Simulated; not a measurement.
EuCl2:

```
Eu Cl
1.0
     0.00000    3.57117    3.57117
     3.57117    0.00000    3.57117
     3.57117    3.57117    0.00000
Eu Cl
1 2
Direct
  0.00000 0.00000 0.00000
  0.25000 0.25000 0.25000
  0.75000 0.75000 0.75000
```

The cell comes from a database or a generator and needn't be the stable form of this composition.

Base run:

* Program: an electronic-structure code
* Functional: PBE
* Potentials or basis: built-in PAW
* Cutoff: 420 eV (not typed: the program's choice for these potentials)
* k mesh: 5 × 5 × 5
* Occupations: gaussian, width 0.05 eV
* Spin: collinear spin, ferromagnetic start
* Starting moments: [2.0, 0.0, 0.0] μB
* Fixed moment: 2 μB
* Hubbard terms: Eu f U = 4 eV

Its results: pressure -2.6 GPa; site moments Eu +2.07; Cl -0.01 μB.

Problem. The run is repeated on the same cell with these changes: functional from PBE to LDA; hubbard terms from Eu f U = 4 eV to Eu f U = 5 eV. What comes out?

Solution. Pressure -7.5 GPa; site moments Eu +2.35; Cl -0.05 μB.

Several settings changed at once, so the effect can't be laid on one alone.

Caveats: the magnetic or orbital state may not be the lowest; the total moment is fixed, so each spin has its own Fermi level; a cell with one magnetic atom can't hold antiferromagnetic order, which such compounds often take; the thresholds are loose for stress; the PAW data sets come from PBE, with cores solved anew for the run's functional, which leaves a small shift of forces and pressure (some runs).

Wall time of the runs with 3 atoms in the input: PBE+U single point, 2.1 min; LDA+U single point, 7.3 min. They ran on 2 threads of Arm Neoverse V1. Launch command: `dft run input.yaml --threads 2 --pin off --max-ram 5632MiB --backend cpu --events-out ev --progress --plain --runs-dir out`. The times give a sense of scale, and aren't a controlled comparison. The hosts were shared, so the times are rough. The program was a development build.
